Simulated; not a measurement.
# Si chain started as a zigzag: one chain at several levels of theory, part 2 of 4

Aim: how far do the period, the moment and the conductance of the Si chain started as a zigzag depend on the functional, the datasets and spin-orbit coupling, and at what cost?

DFT PBE, plane waves, PAW; relaxation of a chain's period (the session's first sound run).

So far. Step 2 (Relaxation of atoms and period, level PBE, cutoff 420 …): The cell's length comes to 3.801 Å with no moment.

## 3. Bands of the perfect wire, level PBE, cutoff 420 eV

This step: DFT PBE, plane waves, PAW; channels and complex bands of a perfect chain.

At the relaxed period the Bloch states of the perfect chain are found at each energy: those that move forward count the open channels, and those that decay describe how a disturbance dies away inside the wire itself. An energy step of 0.035 eV is under the 0.039 eV that the program asks for its thermal average at 300 K.

File input.yaml:

```yaml
crystal:
  lattice:
    - [9.0, 0.0, 0.0]
    - [0.0, 7.5, 0.0]
    - [0.0, 0.0, 3.8005639084]
  atoms:
    - { symbol: Si, position: [0.435532366, 0.5, 0.0] }
    - { symbol: Si, position: [0.564467634, 0.5, 0.5] }
kpoints:
  mp_grid: { grid: [1, 1, 22] }
  band_path: { path: ["Γ", Z], npoints: 60 }
scf:
  occupations: { method: fermi_dirac, width: 0.05 }
hamiltonian:
  xc: pbe
output:
  transmission:
    e_range: [-2, 2]
    de: 0.035
    kmesh: [1, 1]
    reduced_basis: true
    leads: [[0, 0]]
  dos: { projected: true, e_range: [-6, 4] }
  write_potential: true
  write_density: true
  volumetric_format: npy
  elf: true
```

The run is started by

```console
$ dft run input.yaml --threads 4 --pin off --max-ram 8192MiB --backend cpu --events-out ev --progress --plain --runs-dir out
```

Numbers of over 12 decimals in the logs are rounded to 6 here.

The log of the run:

```text
[...]
Crystal: 2 atoms, lattice volume = 256.538 Å³
Basis set: ecut = 420 eV, 5035 PW (Γ)
Bands: 8, of which v1, the nominal top of the filled ones, is band 4 counted from 1 (3 counted from 0)
Symmetry: 8 space group operations
[...]
k-points: 12 of 22
[...]
SCF iter   1: F=—  HF=-1268.466775 eV  |F-HF|=—  |Δ(HF+E_count)|=         —  Δρ=1.25e-3  dr2=5.76e-3  ethr=1.77e-3  ⟨swp⟩=6.8  Hψ=980  notcnv=0
[...]
SCF iter   6: F=-1268.471145 eV  HF=-1268.471145 eV  |F-HF|=2.84e-9  |Δ(HF+E_count)|=   6.88e-8  Δρ=1.24e-6  dr2=5.76e-9  ethr=1.25e-9  ⟨swp⟩=4.9  Hψ=430  notcnv=0
SCF 1 converged in 6 iterations: F = -1268.471145 eV  dr2 = 5.76e-9
[...]
NSCF: frozen V_eff on 61 k-points
transmission: 5 of 30 steps passed
transmission: 10 of 30 steps passed
[...]
transmission: 30 of 30 steps passed
WARN: The output density's exchange-correlation potential varies sharply where the density is thin. Do not read a vacuum level from v_tot or v_xc, or from such a field of the output density. On a cell that repeats whose density bears no net charge and no dipole along the vacuum's axis use v_es (v_loc + v_h of the components); under efield.dipole_correction with no amplitude use v_es + v_field, which holds any externa [...]
SCF converged after 6 iterations
Free energy (F): -1268.471145 eV
[...]
Internal energy: -1268.458176 eV  (E = F + TS)
E sigma→0 (E₀):  -1268.464660 eV
Entropy (-TS):   -0.012968 eV (-6.484 meV/atom)
Fermi energy:    -3.059554 eV
[...]
--- Band table (eV; the first three rows and the last of 12) ---
[...]
--- Transmission ---
  basis      : 595 plane waves across, 5 finite elements along
  points     : 1, standing for a mesh of 1 x 1
  filling    : by the input's occupations and mesh, since the crystals that have channels conduct as metals do. If one of these is a semiconductor, that mesh has misplaced its level
  energies   : 115 from -2.000000 to 1.990000 eV about the Fermi level, 0.035000 eV apart; the leads are filled to 0.000000 eV, and channels, transmission and decay are at -0.005000 eV
  crystal 0  : Si2, at the sites [0, 0], period 3.8006 Å: whole cells are its period
    offset         : up to 0.0000 Å between an atom of the period and one for which it stands
    filled         : 0.1 meV under the level at which it is neutral
    channels       : 2.000000e0 a spin
    conductance    : 2.2957e14 S/m² at 300 K; may be off by some 0.0 % by where its bands' edges are placed, 0.0 % from the distance to neutral
```

It took 21 s on 4 threads of Arm Neoverse V2, shared host; peak memory 0.69 GiB; 67 s of CPU time.

This step gave:

* energy at zero smearing: -1268.4647 eV
* channels at the energy nearest the Fermi level, one spin: 2
* conductance of the lead as this run defines it: 2.000 G₀
* band gap: 0 eV

The open channels of the lead, one spin by energy, zero at the Fermi level:

| energy (eV) | open channels of the lead, one spin |
| --- | --- |
| -2.00 | 2 |
| -1.90 | 2 |
| -1.79 | 2 |
| -1.69 | 2 |
| -1.58 | 2 |
| -1.48 | 2 |
| -1.37 | 2 |
| -1.23 | 2 |
| -1.12 | 2 |
| -1.02 | 2 |
| -0.92 | 2 |
| -0.81 | 2 |
| -0.70 | 2 |
| -0.60 | 2 |
| -0.49 | 2 |
| -0.39 | 2 |
| -0.28 | 2 |
| -0.18 | 2 |
| -0.07 | 2 |
| -0.01 | 2 |
| 0.07 | 2 |
| 0.17 | 2 |
| 0.28 | 2 |
| 0.38 | 2 |
| 0.48 | 2 |
| 0.59 | 2 |
| 0.69 | 2 |
| 0.80 | 2 |
| 0.91 | 2 |
| 1.01 | 2 |
| 1.11 | 2 |
| 1.22 | 2 |
| 1.36 | 1 |
| 1.47 | 1 |
| 1.57 | 1 |
| 1.68 | 1 |
| 1.78 | 1 |
| 1.89 | 1 |
| 1.99 | 1 |

The slowest values at each energy, most degenerate partners merged, listed up to 1.5 1/Å. Im kz of the slowest decaying states against energy, zero at the Fermi level:

```
energy (eV)  decay 1 (Å⁻¹)  decay 2 (Å⁻¹)  decay 3 (Å⁻¹)  decay 4 (Å⁻¹)
    -2.0000          0.382           1.07           1.28           1.31
    -1.7550          0.272           1.04           1.26           1.29
    -1.5100         0.0335           1.00           1.23           1.26
    -1.2650          0.100          0.966           1.20           1.23
    -0.9850          0.137          0.924           1.17           1.20
    -0.7400          0.157          0.885           1.14           1.17
    -0.4950          0.170          0.843           1.11           1.14
    -0.2500          0.178          0.799           1.08           1.11
    -0.0050          0.183          0.751           1.05           1.08
     0.2400          0.185          0.699           1.02           1.05
     0.4850          0.184          0.640          0.989           1.02
     0.7650          0.179          0.559          0.950          0.978
     1.0100          0.172          0.464          0.915          0.942
     1.2550          0.162          0.260          0.878          0.904
     1.5000          0.148          0.277          0.840          0.864
     1.7450          0.130          0.312          0.800          0.822
```

The electronic bands at the labelled points (eV, zero at the Fermi level):

```
  point  band 1  band 2  band 3  band 4  band 5  band 6  band 7  band 8
      Γ   -9.56   -3.21   -1.51   -1.51    1.28    2.37    3.41    4.00
halfway   -8.96   -4.53   -2.10   -0.94    0.99    2.87    4.04    4.90
      Z   -7.20   -7.20   -0.69   -0.69    0.72    0.72    5.11    5.11
```

The electronic bands as a text plot (rows in eV, shown from -8.0 to 4.0 only):

```
    3.7 |*             ***
    3.2 |**************************
    2.7 |    ******                *******
    2.2 |****                             *******
    1.7 |                                        ******
    1.2 |****************************                  *******
    0.7 |                            **********               ***
    0.2 |                                      ***************
   -0.3 |                                     ****************
   -0.8 |                           **********              *****
   -1.3 |  *************************               *********
   -1.8 |*************                  ***********
   -2.3 |             ******************
   -2.8 |
   -3.3 |****************
   -3.8 |                *******
   -4.3 |                       *****
   -4.8 |                            ****
   -5.3 |                                ******
   -5.8 |                                      ****
   -6.3 |                                          ******
   -6.8 |                                                ******
   -7.3 |                                                    ****
   -7.8 |                                             *******
         Γ                                                      Z
```

Valence density in the ca plane at fractional y = 0.500, with atoms of Si within 0.2 Å of it. It is the smooth field of the valence electrons, not physical close to the nuclei.

Ten even steps from '0' (0.00 e/Å³) to '9' (0.60 e/Å³), each cell a mean:
```
00000000000000
00000000000000
00000000000000
00000000000000
00000000000000
00000000000000
00001111110000
00112344332100
11234555554211
22356532366532
44688621378754
56899753589975
24898755579973
13676433346752
45653211124554
55432100012345
22110000001122
00000000000000
00000000000000
00000000000000
00000000000000
00000000000000
00000000000000
00000000000000
```
Columns run along c (3.8 Å), rows up along a (9.0 Å). Atoms in or near the plane, at fractional coordinates: Si at (0.00, 0.44), Si at (0.50, 0.56).

Electrostatic potential energy in the ca plane at fractional y = 0.500, with atoms of Si within 0.2 Å of it. With pseudopotentials it is smooth inside the atoms' cores, unlike the true potential.

Ten even steps from '_' (-60 eV) to '@' (2 eV), each cell a mean:
```
@@@@@@@@@@@@@@@@@@@@@@@@@@@@
@@@@@@@@@@@@@@@@@@@@@@@@@@@@
@@@@@@@@@@@@@@@@@@@@@@@@@@@@
@@@@@@@@@@@@@@@@@@@@@@@@@@@@
@@@@@@@@@@@@@@@@@@@@@@@@@@@@
@@@@@@@@@@@@@@@@@@@@@@@@@@@@
@@@@@@@@@@@@@@@@@@@@@@@@@@@@
@@@@@@@@@@%%%%%%%%%%@@@@@@@@
@@@@@@@@%%**==--==**%%@@@@@@
@@@@@@%%**::______--##%%@@@@
%%%%%%%%++..______--**%%%%%%
--==**####==::..::++####**==
____--##%%####**##%%%%**::__
____--**%%@@@@@@@@@@%%++..__
..::++##@@@@@@@@@@@@%%##==..
****%%%%@@@@@@@@@@@@@@%%##**
%%@@@@@@@@@@@@@@@@@@@@@@@@@@
@@@@@@@@@@@@@@@@@@@@@@@@@@@@
@@@@@@@@@@@@@@@@@@@@@@@@@@@@
@@@@@@@@@@@@@@@@@@@@@@@@@@@@
@@@@@@@@@@@@@@@@@@@@@@@@@@@@
@@@@@@@@@@@@@@@@@@@@@@@@@@@@
@@@@@@@@@@@@@@@@@@@@@@@@@@@@
@@@@@@@@@@@@@@@@@@@@@@@@@@@@
```
Columns run along c (3.8 Å; values clipped at the 3rd and 97th percentile), rows up along a (9.0 Å). Atoms in or near the plane, at fractional coordinates: Si at (0.00, 0.44), Si at (0.50, 0.56).

ELF in the ca plane at fractional y = 0.500, with atoms of Si within 0.2 Å of it. It is the smooth field of the valence electrons, not physical close to the nuclei.

Ten even steps from '_' (0.00) to '@' (0.92), each cell a mean:
```
____________________________
____________________________
____________________________
________..::::::::..________
______..--==++++++==::..____
____..--++##%%%%####++::..__
__..--**%%@@@@@@@@%%##++::__
..::++##@@@@@@@@@@@@%%##==..
::--**%%@@@@%%%%%%@@@@%%++--
--++##%%%%****##**##%%%%**==
==**%%@@%%**======##@@@@##++
--++%%@@@@##==::==%%@@@@%%==
--==##@@@@%%++==**%%@@@@**--
**++##@@%%##++==++%%@@%%**++
####%%@@%%**----==##%%@@%%##
@@@@@@@@##==::..::++%%@@@@@@
@@@@@@%%**--..__..==##%%@@@@
@@%%%%**==..______::==##%%%%
****++--..__________::==++**
----::..______________..----
....____________________....
____________________________
____________________________
____________________________
```
Columns run along c (3.8 Å), rows up along a (9.0 Å). Atoms in or near the plane, at fractional coordinates: Si at (0.00, 0.44), Si at (0.50, 0.56).

By hand: the program gives 2.2957 × 10^14 S/m² over the cell's cross-section of 67.50 Å² = 6.750 × 10^-19 m², so one cell conducts 1.550 × 10^-4 S. Divided by G0 = 2e²/h = 7.748 × 10^-5 S this is 2.00 G0, a resistance of 6.45 kΩ.

At the computed energy nearest the Fermi level there are 2 channels a spin, and the thermal average gives 2.00 G₀.

## 4. Relaxation of atoms and period

This step: DFT PBEsol, plane waves, PAW; relaxation of a chain's period.

The relaxation is repeated under another functional. PBEsol weakens PBE's gradient terms and usually lands between LDA and PBE.

File input.yaml:

```yaml
crystal:
  lattice:
    - [9.0, 0.0, 0.0]
    - [0.0, 7.5, 0.0]
    - [0.0, 0.0, 3.7242729467]
  atoms:
    - { symbol: Si, position: [0.444993582, 0.5, 0.0], spin: 0.3 }
    - { symbol: Si, position: [0.555006418, 0.5, 0.5], spin: 0.3 }
magnetization:
  spin_polarized: true
kpoints:
  mp_grid: { grid: [1, 1, 22] }
scf:
  occupations: { method: fermi_dirac, width: 0.05 }
hamiltonian:
  xc: pbesol
relax:
  cell: { fix: [a, b, alpha, beta, gamma] }
  max_steps: 60
```

The log of the run:

```text
[...]
Crystal: 2 atoms, lattice volume = 251.388 Å³
Basis set: ecut = 420 eV, 4915 PW (Γ), exchange–correlation on 128×108×50 points (8 copies of the dense FFT grid, shifted against one another)
Bands: 9, of which v1, the nominal top of the filled ones, is band 4 counted from 1 (3 counted from 0)
Symmetry: 8 space group operations
[...]
0.000000       0.146892       0.000000
        0.000000       0.000000       0.024740
  P = ⅓ Tr σ = 0.0706 GPa (0.706 kbar)
--- Relaxed structure (4 steps of the walk, 4 accepted, 1 SCFs on fresh bases) ---
[...]
cell:  # Å, volume = 255.0204 Å³
    - [9.0, 0, 0]
    - [0, 7.5, 0]
    - [0, 0, 3.778080]
  atoms:
    - { symbol: Si, position: [0.435833, 0.500000, 0] }
    - { symbol: Si, position: [0.564167, 0.500000, 0.5] }
[key lines of the parts left out:]
SCF converged after 5 iterations
Magnetization: -0.0000 μB (4.0000 up, 4.0000 down)
Free energy (F): -1239.524547 eV
Fermi energy:    -3.070190 eV
```

Run time: 5.8 s. Hardware: 4 threads; peak memory 0.46 GiB.

Step by step:

```
step  energy less that of the first step (eV)  largest force component (eV/Å)  pressure (GPa)  volume (Å³)
   1                                   0.0000                          1.5217            1.30       251.39
   2                                  -0.1330                          0.4500            0.44       253.41
   3                                  -0.1479                          0.0640            0.14       254.30
   4                                  -0.1485                          0.0044            0.07       255.02
  5*                                  -0.1486                          0.0043            0.07       255.02
```

Relaxation steps marked * repeat the geometry before them on a plane-wave basis chosen anew for their cell, so energy and pressure can jump there.

Forces are held to the 8 operations that the run works with; a distortion that breaks them can't arise in this run.

```
cell as run  before  after  change
      c (Å)   3.724  3.778  +1.4 %
```

The atoms that moved most (Å, along periodic axes as changes of fractional coordinates times the final cell, across vacuum about the mean position):

```csv
atom,dx,dy,dz,length
Si1,-0.082,0.000,0.000,0.082
Si2,0.082,0.000,0.000,0.082
```

The relaxed structure:

```
Si
1.0
     9.00000    0.00000    0.00000
     0.00000    7.50000    0.00000
     0.00000    0.00000    3.77808
Si
2
Direct
  0.43583 0.50000 0.00000
  0.56417 0.50000 0.50000
```

The cell's length comes to 3.778 Å, -0.6 % against the first run, with no moment.

## 5. The perfect wire, level PBEsol, cutoff 420 eV

This step: DFT PBEsol, plane waves, PAW; channels and complex bands of a perfect chain.

The channels are counted again under PBEsol, at the period that it gave.

File input.yaml:

```yaml
crystal:
  lattice:
    - [9.0, 0.0, 0.0]
    - [0.0, 7.5, 0.0]
    - [0.0, 0.0, 3.7780801147]
  atoms:
    - { symbol: Si, position: [0.435832866, 0.5, 0.0] }
    - { symbol: Si, position: [0.564167134, 0.5, 0.5] }
kpoints:
  mp_grid: { grid: [1, 1, 22] }
  band_path: { path: ["Γ", Z], npoints: 60 }
scf:
  occupations: { method: fermi_dirac, width: 0.05 }
hamiltonian:
  xc: pbesol
output:
  transmission:
    e_range: [-2, 2]
    de: 0.035
    kmesh: [1, 1]
    reduced_basis: true
    leads: [[0, 0]]
  dos: { projected: true, e_range: [-6, 4] }
```

The log of the run:

```text
[...]
Crystal: 2 atoms, lattice volume = 255.020 Å³
Basis set: ecut = 420 eV, 4991 PW (Γ)
Bands: 8, of which v1, the nominal top of the filled ones, is band 4 counted from 1 (3 counted from 0)
Symmetry: 8 space group operations
[...]
k-points: 12 of 22
[...]
Fermi energy:    -3.070373 eV
[...]
--- Band table (eV; the first three rows and the last of 12) ---
[...]
--- Transmission ---
  basis      : 595 plane waves across, 5 finite elements along
  points     : 1, standing for a mesh of 1 x 1
[...]
crystal 0  : Si2, at the sites [0, 0], period 3.7781 Å: whole cells are its period
[...]
filled         : 0.3 meV over the level at which it is neutral
    channels       : 2.000000e0 a spin
[...]
[key lines of the parts left out:]
SCF converged after 6 iterations
Free energy (F): -1239.524588 eV
```

It took 22 s on 4 threads; peak memory 0.64 GiB.

At the computed energy nearest the Fermi level there are 2 channels a spin, and the thermal average gives 2.00 G₀.

## 6. Relaxation of atoms and period, cutoff 500 eV

This step: DFT r2SCAN, plane waves, PAW; relaxation of a chain's period.

The relaxation is repeated under another functional. r2SCAN also reads the kinetic-energy density; it often gives larger moments and wider gaps than PBE, at a higher cost. Against the first PBE run of this kind, the cutoff is 500 eV against 420.

File input.yaml:

```yaml
crystal:
  lattice:
    - [9.0, 0.0, 0.0]
    - [0.0, 7.5, 0.0]
    - [0.0, 0.0, 3.7242729467]
  atoms:
    - { symbol: Si, position: [0.444993582, 0.5, 0.0], spin: 0.3 }
    - { symbol: Si, position: [0.555006418, 0.5, 0.5], spin: 0.3 }
magnetization:
  spin_polarized: true
kpoints:
  mp_grid: { grid: [1, 1, 22] }
scf:
  occupations: { method: fermi_dirac, width: 0.05 }
hamiltonian:
  xc: r2scan
relax:
  cell: { fix: [a, b, alpha, beta, gamma] }
  max_steps: 60
```

The log of the run:

```text
[...]
Crystal: 2 atoms, lattice volume = 251.388 Å³
Basis set: ecut = 500 eV, 6427 PW (Γ), exchange–correlation on 288×240×120 points (64 copies of the dense FFT grid, shifted against one another)
Bands: 9, of which v1, the nominal top of the filled ones, is band 4 counted from 1 (3 counted from 0)
Symmetry: 8 space group operations
[...]
0.000000       0.136545       0.000000
        0.000000       0.000000       0.002076
  P = ⅓ Tr σ = 0.0577 GPa (0.577 kbar)
--- Relaxed structure (5 steps of the walk, 4 accepted, 1 SCFs on fresh bases) ---
[...]
cell:  # Å, volume = 256.4568 Å³
    - [9.0, 0, 0]
    - [0, 7.5, 0]
    - [0, 0, 3.799361]
  atoms:
    - { symbol: Si, position: [0.437772, 0.5, 0] }
    - { symbol: Si, position: [0.562228, 0.5, 0.5] }
[key lines of the parts left out:]
SCF converged after 4 iterations
Magnetization: 0.0000 μB (4.0000 up, 4.0000 down)
Free energy (F): -1274.637742 eV
Fermi energy:    -3.176143 eV
```

Wall time 36 s (4 threads); peak memory 1 GiB; 2.3 min of CPU time.

Step by step:

| step | energy less that of the first step (eV) | largest force component (eV/Å) | pressure (GPa) | volume (Å³) |
| --- | --- | --- | --- | --- |
| 1 | 0.0000 | 1.4068 | 1.29 | 251.39 |
| 2 | -0.1166 | 0.3843 | 0.41 | 254.49 |
| 3 | -0.1277 | 0.0565 | 0.13 | 255.79 |
| 4 | -0.1274 | 0.0335 | 0.02 | 257.63 |
| 5 | -0.1282 | 0.0032 | 0.06 | 256.46 |
| 6* | -0.1282 | 0.0032 | 0.06 | 256.46 |

Relaxation steps marked * repeat the geometry before them on a plane-wave basis chosen anew for their cell, so energy and pressure can jump there. Relaxation step 4 was tried and not accepted.

Forces are held to the 8 operations that the run works with; a distortion that breaks them can't arise in this run.

| cell as run | before | after | change |
| --- | --- | --- | --- |
| c (Å) | 3.724 | 3.799 | +2.0 % |

The atoms that moved most (Å, along periodic axes as changes of fractional coordinates times the final cell, across vacuum about the mean position):

| atom | dx | dy | dz | length |
| --- | --- | --- | --- | --- |
| Si1 | -0.065 | 0.000 | 0.000 | 0.065 |
| Si2 | 0.065 | 0.000 | 0.000 | 0.065 |

The relaxed structure:

```
Si
1.0
     9.00000    0.00000    0.00000
     0.00000    7.50000    0.00000
     0.00000    0.00000    3.79936
Si
2
Direct
  0.43777 0.50000 0.00000
  0.56223 0.50000 0.50000
```

The cell's length comes to 3.799 Å, -0.0 % against the first run, with no moment.

(Part 2 of 4 ends here.)

[Logs are printed without paths, hosts, clocks, repeated set-up lines and the standing remarks that a program may print on its own settings, such as how far it seeks lower states.]

[Hosts, paths, dates, database ids (printed as entryN), source tags and the programs' standing remarks are cut or masked in the printed files.]
